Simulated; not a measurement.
Method: DFT PBE, scalar-relativistic, plane waves, PAW. Settings: cutoff 420 eV, Γ-centred meshes spaced at most about 0.3 Å⁻¹, and about 0.25 Å⁻¹ or finer for metals (2π included), Gaussian smearing. No spin polarisation.

Temperature and zero-point effects are left out.

Problem. Order these relaxed structures of Sb₃Se by energy, lowest first, with the energy over the lowest of them.
A.

Space group Pm-3n (No. 223). a = 5.956 Å, b = 5.956 Å, c = 5.956 Å, α = 90.00°, β = 90.00°, γ = 90.00°
```
atom  site  symmetry       x       y       z
  Sb    6c     -4m.2  0.2500  0.0000  0.5000
  Se    2a      m-3. 0.0000  0.0000  0.0000
```

B.

Space group Pm-3m (No. 221). a = 4.688 Å, b = 4.688 Å, c = 4.688 Å, α = 90.00°, β = 90.00°, γ = 90.00°
```json
{"atom": "Sb", "site": "3c", "symmetry": "4/mm.m", "x": "0.0000", "y": "0.5000", "z": "0.5000"}
{"atom": "Se", "site": "1a", "symmetry": "m-3m", "x": "0.0000", "y": "0.0000", "z": "0.0000"}
```

C.

Space group Cmmm (No. 65). a = 3.754 Å, b = 5.742 Å, c = 9.688 Å, α = 90.00°, β = 90.00°, γ = 90.00°
```csv
atom,site,symmetry,x,y,z
Sb,4l,mm2,0.5000,0.0000,0.7709
Sb,2d,mmm,0.0000,0.0000,0.5000
Se,2a,mmm,0.0000,0.0000,0.0000
```

D.

Space group P4/mmm (No. 123). a = 3.710 Å, b = 3.710 Å, c = 7.437 Å, α = 90.00°, β = 90.00°, γ = 90.00°
| atom | site | symmetry | x | y | z |
| --- | --- | --- | --- | --- | --- |
| Sb | 2h | 4mm | 0.5000 | 0.5000 | 0.7563 |
| Sb | 1b | 4/mmm | 0.0000 | 0.0000 | 0.5000 |
| Se | 1a | 4/mmm | 0.0000 | 0.0000 | 0.0000 |

Solution. D (0 meV/atom), C (37 meV/atom), B (161 meV/atom), A (232 meV/atom). Counting Sb atoms around Se (those within 1.25 times the shortest such distance or 1.15 times the sum of covalent radii; a plus sign parts nearer from farther groups; the shortest distance is added where it exceeds 1.18 times the sum of covalent radii): D has Se 8+2 from 3.2 Å; C has Se 4+4; B has Se 12 from 3.3 Å; A has Se 12 from 3.3 Å. A holds Sb–Sb chains (shortest 2.98 Å) (bonds between like non-metal atoms; other contacts aren't counted). All come from invented guesses. The lowest form computed isn't among them: it has space group Im-3m (No. 229), 28.6 Å³/atom and lies 184 meV/atom below the best shown. Even the lowest of the cells shown lies +0.19 eV/atom against the elements.

Spin–orbit coupling, which can matter for Sb, is left out. In P4/mmm, Cmmm, Pm-3m an odd number of electrons in the primitive cell allows no gap without spin; a larger cell or a magnetic state could open one. Cells relaxed within their symmetry can be saddle points. Some candidate types were left out of the draw beforehand, so a known form may be missing.
